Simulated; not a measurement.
**Na started on a Si site and a Si vacancy, 7.36 Å apart on the ideal sites in α-quartz SiO2, 71 atoms, charge +1**

All numbers come from an electronic-structure code (PAW, plane waves, no spin–orbit coupling) at the single k point (¼, ¼, ¼) without its symmetry partners. The atoms were relaxed with PBEsol in a fixed cell; other functionals are single points on those atoms unless said otherwise. The valence top and gap of the host come from its small cell on a dense mesh, with the band extrema sought between the mesh points, lined up by the mean potential, PBEsol gap 5.72 eV, r²SCAN gap 6.49 eV. The charge correction uses an assumed dielectric constant of 4.5.

Cell: a = 9.902 Å, b = 9.902 Å, c = 10.886 Å, α = 90.00°, β = 90.00°, γ = 120.00°.

Nearest atoms after relaxation, from the placed atom (for vacancies from the middle of the vacant sites): O at 2.21 Å, O at 2.26 Å, O at 2.32 Å, O at 2.45 Å, O at 2.61 Å, O at 2.64 Å, O at 2.66 Å, Si at 2.95 Å.

Chemical potentials μ are those of reference phases of the elements at zero temperature by the same functional (the usual solids, diamond for C, grey Sn, and the molecules H2, N2, O2, F2, Cl2, Br2 and S8).

| functional | E(defect) − E(host) − Σ nμ + q·E_VBM (eV) | monopole (eV) | alignment (eV) | formation energy at E_F = VBM (eV) | moment (μB) | wall time, shared host |
| --- | --- | --- | --- | --- | --- | --- |
| PBEsol | 27.52 | 0.47 | -0.32 | 27.67 | 8.0 | 38 s on NVIDIA GB200 (relaxation) |

(1) Estimate the formation energy and moment that r²SCAN gives on these atoms.

r²SCAN one-electron levels near the gap (the ten most localised at most), from the host's valence top, not corrected for the charge's images:

| level (eV) | spin | filling | atoms sharing it | element of the atom with most weight |
| --- | --- | --- | --- | --- |
| 0.14 | up | 1.00 | 5.0 | O |
| 0.42 | down | 1.00 | 3.6 | O |
| 0.96 | down | 0.76 | 5.3 | O |
| 1.64 | down | 0.00 | 3.2 | O |
| 1.82 | down | 0.00 | 2.2 | O |
| 1.92 | down | 0.00 | 2.9 | O |
| 2.01 | down | 0.00 | 3.1 | O |
| 2.47 | down | 0.00 | 3.3 | O |
| 2.57 | down | 0.00 | 2.9 | O |
| 2.66 | down | 0.00 | 3.0 | O |

PBEsol tends to spread a hole over several anions where a hybrid would trap it on one, and single points on PBEsol atoms lack that distortion.

All elements are taken at their own reference at once; growth conditions shift these energies, within the limits that competing phases set.

One k point and a cell of this size can leave errors of several tenths of an eV in such numbers.

## Answers

(1) 28.56 eV at E_F = VBM (28.40 eV before the monopole term 0.47 eV and the alignment -0.31 eV), moment 8.0 μB.
